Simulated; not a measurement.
**KNbO3: reading a single point**

```
K Nb O
1.0
     4.05350    0.00000    0.00000
     0.00000    4.05350    0.00000
     0.00000    0.00000    4.05350
K Nb O
1 1 3
Direct
  0.50000 0.50000 0.50000
  0.00000 0.00000 0.00000
  0.00000 0.00000 0.50000
  0.50000 0.00000 0.00000
  0.00000 0.50000 0.00000
```

Single point with PBE, no spin polarisation. Cutoff 420 eV, PAW datasets, 6×6×6 Γ-centred k mesh, cold filling (width 0.0828 eV).

Q: What do density and ELF say about some of the short contacts?

A: Nb–O at 2.03 Å: least valence density 0.78 e/Å³ and ELF 0.24 there. K–O at 2.87 Å: least valence density 0.09 e/Å³ and ELF 0.03 there, a closed-shell (ionic or weak) contact. Both are smooth PAW fields, read partly inside the augmentation spheres.

Q: What does the stress say?

A: The pressure is -3.4 GPa (compression positive), so with the atoms held at these fractions the cell would first shrink.

Q: Which orbitals make up the band edges?

A: Within 0.7 eV of the edges, the states project mainly on O p (98 %) below the gap and on Nb d (88 %) above it.

Q: What is the formation energy?

A: -2.51 eV an atom against the elements' usual phases (free molecules for gases, crystals otherwise, with no correction for O₂ or N₂), so it is bound against them; other compounds may still compete. Relaxing would lower it.

Q: Metal or insulator? Give the gap.

A: The gap is 1.49 eV, indirect (the least direct gap found is 2.14 eV).

Origin: a known structure type with other elements, at an estimated volume, so it need not be a known compound.

Time and hardware: the run behind this (5 atoms in its input) took 33 s of wall time on one thread (processor not recorded). The program was a development build.
